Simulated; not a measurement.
Method: DFT PBE, scalar-relativistic, plane waves, PAW. All cells share a 420 eV cutoff and Γ-centred k meshes spaced about 0.3 Å⁻¹ or finer (0.25 for metals, 2π included). No spin polarisation in the final relaxations.

All energies are static (0 K, no zero-point motion). All come from trial cells, and lower structures may exist.

Question: Which of these relaxed structures of As2Se is the lowest in energy?
A.

```xyz
9
Lattice="3.7857 0.0000 0.0000 -1.8929 3.2785 0.0000 0.0000 0.0000 17.4734" Properties=species:S:1:pos:R:3 pbc="T T T"
As    0.0000    0.0000   11.2209
As    1.8929    1.0928    9.9049
As    0.0000    0.0000    6.2526
As    0.0000    2.1857    7.5686
As    1.8929    1.0928   15.7069
As    0.0000    2.1857    1.7666
Se    0.0000    2.1857   14.2352
Se    1.8929    1.0928    3.2383
Se    0.0000    0.0000    0.0000
```

B.

```xyz
6
Lattice="3.7551 0.0000 0.0000 0.0000 9.8215 0.0000 0.0000 0.0000 4.9205" Properties=species:S:1:pos:R:3 pbc="T T T"
As    1.8775    3.0914    4.3496
As    1.8775    6.7301    4.3496
As    0.0000    8.0021    0.5709
As    0.0000    1.8193    0.5709
Se    1.8775    4.9107    1.0327
Se    0.0000    0.0000    3.8878
```

C.

```xyz
3
Lattice="3.4552 -1.8880 0.0000 3.4552 1.8880 0.0000 -0.9014 0.0000 5.0807" Properties=species:S:1:pos:R:3 pbc="T T T"
As    3.6302    0.0000    4.3775
As    2.3787    0.0000    0.7032
Se   -0.4507    0.0000    2.5404
```

Answer: A. It has space group P-3m1 (No. 164); the next, B, with space group Pmmn (No. 59), lies 37 meV/atom higher. Counting Se atoms around As (those within 1.25 times the shortest such distance or 1.15 times the sum of covalent radii; the shortest distance is added where it is long for a bond; a slash parts the counts of unlike sites), the lowest has As 3 from 3.7 Å/3 from 4.9 Å/6 and the next has As 1. The lowest holds As–As nets (shortest 2.55 Å); the next holds As–As chains (shortest 2.54 Å).

Weakly bound directions are ill-defined at this level, which has no dispersion term (P-3m1, Pmmn), and this can change margins and order among such cells. With atoms moved at random, P-3m1 came back. Without a clear test, and held by symmetry: Pmmn and C2/m. Some candidate types were left out of the draw beforehand, so a known form may be missing.

Run times: 6 of the runs behind this (PBE cell relaxation; inputs of 3 to 9 atoms) needed 58 s to 13 min of wall time each (median 4.3 min), on one thread of Intel Xeon at 2.5 GHz (Skylake/Cascade Lake). Launch command: `dft run input.yaml --threads 1 --pin off --max-ram 2560MiB --backend cpu --events-out ev --progress --plain --runs-dir out`. The hosts were shared, and the program was a development build.
